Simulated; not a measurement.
ZnH₄N₂O₈ at a changed volume: 67Zn NMR of the central transition

Cell: an entry of the Crystallography Open Database (COD), relaxed with PBE at fixed cell and then changed (volume scaled by 0.99, ions relaxed).

```cif
data_ZnH4N2O8
_symmetry_space_group_name_H-M 'P2_1/c'
_symmetry_Int_Tables_number 14
_cell_length_a 5.7348
_cell_length_b 5.9580
_cell_length_c 8.5284
_cell_angle_alpha 90.000
_cell_angle_beta 91.030
_cell_angle_gamma 90.000
loop_
_atom_site_label
_atom_site_type_symbol
_atom_site_symmetry_multiplicity
_atom_site_Wyckoff_symbol
_atom_site_fract_x
_atom_site_fract_y
_atom_site_fract_z
Zn Zn 2 d 0.5000 0.0000 0.5000
H3 H 4 e 0.6855 0.3295 0.3878
H7 H 4 e 0.9023 0.2179 0.4706
N N 4 e 0.2468 0.3461 0.2979
O15 O 4 e 0.0692 0.4198 0.2349
O19 O 4 e 0.4492 0.3798 0.2414
O23 O 4 e 0.2338 0.2310 0.4247
O27 O 4 e 0.7371 0.2559 0.4859
```

One atom of each set is listed.

Method: Kohn–Sham DFT, PBE, plane waves and PAW, scalar-relativistic, 420 eV cutoff, Γ-centred 4×4×3 k-points, Fermi–Dirac smearing 0.02 eV.

67Zn has I = 5/2 and Q = 122.0 mb (Pyykkö 2018); at 35.2 T its Larmor frequency is ν₀ = 94.0 MHz. Only the quadrupole interaction is simulated: positions count from each site's isotropic chemical shift, and shift anisotropy, dipolar and J coupling are left out.

Problem. Simulate the second-order pattern (static powder, Gaussian broadening 7 kHz) of site Zn (6 O at 2.05–2.20 Å).

Solution. The calculation gives C_Q = -16.7 MHz and η = 0.31, so ν_Q = 2.51 MHz and the centre of gravity lies at -196 ppm (-18.4 kHz).

| offset (kHz) | height |
| --- | --- |
| -85.8 | 0 |
| -82.3 | 4 |
| -78.9 | 19 |
| -75.4 | 39 |
| -72.0 | 49 |
| -68.6 | 52 |
| -65.1 | 54 |
| -61.7 | 57 |
| -58.2 | 60 |
| -54.8 | 64 |
| -51.3 | 70 |
| -47.9 | 78 |
| -44.5 | 91 |
| -41.0 | 100 |
| -37.6 | 92 |
| -34.1 | 80 |
| -30.7 | 72 |
| -27.2 | 68 |
| -23.8 | 65 |
| -20.3 | 63 |
| -16.9 | 61 |
| -13.5 | 60 |
| -10.0 | 59 |
| -6.6 | 59 |
| -3.1 | 59 |
| 0.3 | 55 |
| 3.8 | 50 |
| 7.2 | 50 |
| 10.7 | 52 |
| 14.1 | 57 |
| 17.5 | 64 |
| 21.0 | 76 |
| 24.4 | 93 |
| 27.9 | 92 |
| 31.3 | 70 |
| 34.8 | 54 |
| 38.2 | 39 |
| 41.6 | 18 |
| 45.1 | 4 |
| 48.5 | 0 |

Run time: the run behind this (30 atoms in its input) took 44 s of wall time on 4 threads of Arm Neoverse V1, with a peak memory of 1.2 GiB. Launch command: `dft run input.yaml --threads 4 --pin off --max-ram 8192MiB --backend cpu --events-out ev --progress --plain --runs-dir out`. The host was shared with other jobs. The program was a development build.
